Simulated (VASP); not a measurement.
Set up this calculation in VASP 6.6.1, as the native input.

```
Task                   : single point
Functional             : PBE
Dispersion             : D3(BJ)
Potentials or basis    : VASP PAW PBE potentials, release 64 (W_sv, N)
Cutoff                 : 520 eV
k mesh                 : 18 × 18 × 1
Occupations            : gaussian, width 0.1 eV
Spin                   : no spin polarisation
Dipole correction      : yes
Further INCAR settings : ALGO = Fast; EDIFF = 1e-06; NBANDS = 24
```

The structure of W2N lies in POSCAR:

```
W2N
1.0
    2.7631953966      0.0000000000      0.0000000000
   -1.3815976983      2.3929974091      0.0000000000
    0.0000000000      0.0000000000     30.0000000000
W N
2 1
Direct
    0.3333333333      0.6666666667      0.5487186473
    0.6666666667      0.3333333333      0.4512813527
    0.0000000000      0.0000000000      0.5000000000
```

The cell was built by a generator and needn't be a form met in nature.

The input as run:

INCAR

```
ALGO = Fast
DIPOL = 0.5 0.5 0.500
EDIFF = 1E-6
ENCUT = 520
GGA = PE
IDIPOL = 3
ISIF = 2
ISMEAR = 0
IVDW = 12
LASPH = T
LCHARG = F
LDIPOL = T
LREAL = F
LWAVE = F
NBANDS = 24
NELM = 100
PREC = Accurate
SIGMA = 0.1
```

KPOINTS

```
k-points
0
Gamma
  18 18 1
```

Potentials or basis: VASP PAW PBE potentials, release 64 (W_sv, N).

Command:

```bash
$ cat potpaw_PBE.64/W_sv/POTCAR potpaw_PBE.64/N/POTCAR > POTCAR
$ mpirun -np 1 vasp_std > vasp.out
```

Results of the run:

```json
{
  "Largest force": "0.082 eV/Å",
  "Band gap on the k mesh": "none (metal or under the smearing width)",
  "Dispersion energy per atom": "-0.325 eV"
}
```

Wall time 4.2 min on 1 thread of Intel(R) Xeon(R) Platinum 8259CL CPU @ 2.50GHz (Skylake/Cascade Lake), on a shared host, peak memory 0.45 GiB.
